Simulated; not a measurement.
Consider a crystal of In6As in space group R-3 (No. 148), with In on 18f; As on 3a. A trial structure of In6As was built thus: species swapped into a database cell of CrF6, with As on the Cr sites and In on the F sites.

The calculation used DFT PBE, scalar-relativistic, plane waves, PAW. Cutoff 420 eV, Γ-centred mesh, Gaussian smearing, no spin polarisation.

Energies over the elements count from the elements' standard structures at the same level, with no fitted energy shifts.

Question: Predict the relaxed structure.

Answer:

Space group R-3:H (No. 148). a = 6.376 Å, b = 6.376 Å, c = 16.311 Å, α = 90.00°, β = 90.00°, γ = 120.00°
```json
{"atom": "In", "site": "18f", "symmetry": "1", "x": "0.0519", "y": "0.7268", "z": "0.2446"}
{"atom": "As", "site": "3a", "symmetry": "-3.", "x": "0.0000", "y": "0.0000", "z": "0.0000"}
```

Around In lie 1 As at 2.87 Å and 5 In at 3.22–3.34 Å; As is surrounded by 6 In at 2.87 Å. Another local minimum with the same sites may exist.

Question: Where does its energy lie, and is it a metal?

Answer: The energy over the elements is +0.01 eV/atom and the gap on the 6×6×6 mesh of the 7-atom cell is 0 eV (a metal). The formation energy is too near zero to say whether this cell lies below the elements.

The last run used Gaussian smearing of 0.10 eV. The k mesh leaves some 4 meV/atom of noise in the energy of each metallic cell. The cell is a metal run without spin; a magnetic state may lie lower. The reference form of As is held partly by dispersion forces, which this level lacks. A later test with randomly moved atoms came back to the same energy, though modes that don't fit the test's cell weren't probed.

Of two of the runs behind this (PBE cell relaxation; inputs of 7 atoms), the shorter needed 54 s of wall time and the longer 4 min, on one thread of Intel Xeon at 2.7 GHz. Launch command: `dft run input.yaml --threads 1 --pin off --max-ram 2560MiB --backend cpu --events-out ev --progress --plain --runs-dir out`. The hosts were shared with other jobs. The program was a development build.
